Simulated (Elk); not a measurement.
# Cu (fcc type): the cost of one run

Computed with Elk 11.2.3 with local patches (DFT LDA, with the methods named in each step, unless a step's input says otherwise).

## 1. The structure to begin with

It takes space group Fm-3m (No. 225, cubic). Conventional cell: a = 3.629 Å, b = 3.629 Å, c = 3.629 Å, α = 90.00°, β = 90.00°, γ = 90.00°. Cu (site symmetry m-3m) has 12 Cu at 2.57 Å as nearest neighbours.

Coordinates:

```
Cu
1.0
     3.62919    0.00000    0.00000
     0.00000    3.62919    0.00000
     0.00000    0.00000    3.62919
Cu
4
Direct
  0.00000 0.00000 0.00000
  0.50000 0.50000 0.00000
  0.50000 0.00000 0.50000
  0.00000 0.50000 0.50000
```

Elk's input and logs are in atomic units (hartree, bohr).

Atoms are numbered in the order of the input: Cu1, Cu2, Cu3, Cu4.

## 2. Ground state, Elk

Input file elk.in:

```
tasks
  0

xctype
  3

rgkmax
  7.0

gmaxvr
  12.0

lmaxapw
  8

lmaxo
  6

lmaxi
  3

nrmtscf
  1.5

nempty
  5

epspot
  1e-06

epsengy
  1e-05

maxscl
  120

lradstp
  4

swidth
  0.003

sppath
  './'

avec
  6.85816873237 0.00000000000 0.00000000000
  0.00000000000 6.85816873237 0.00000000000
  0.00000000000 0.00000000000 6.85816873237

atoms
  1
  'Cu.in'
  4
  0.000000000000 0.000000000000 0.000000000000   0.000 0.000 0.000
  0.500000000000 0.500000000000 0.000000000000   0.000 0.000 0.000
  0.500000000000 0.000000000000 0.500000000000   0.000 0.000 0.000
  0.000000000000 0.500000000000 0.500000000000   0.000 0.000 0.000

ngridk
  7 7 7
```

Elk's species files are used as shipped, but for the radius rmt:

```
Cu.in: 0.371391E-06    2.3000    42.9740    500    : rminsp, rmt, rmaxsp, nrmt
```

Command:

```
$ OMP_NUM_THREADS=1 elk
```

What time and memory should one allow on 1 thread of Arm Neoverse V1, shared host?

About 16 s, with a peak of 0.06 GiB.
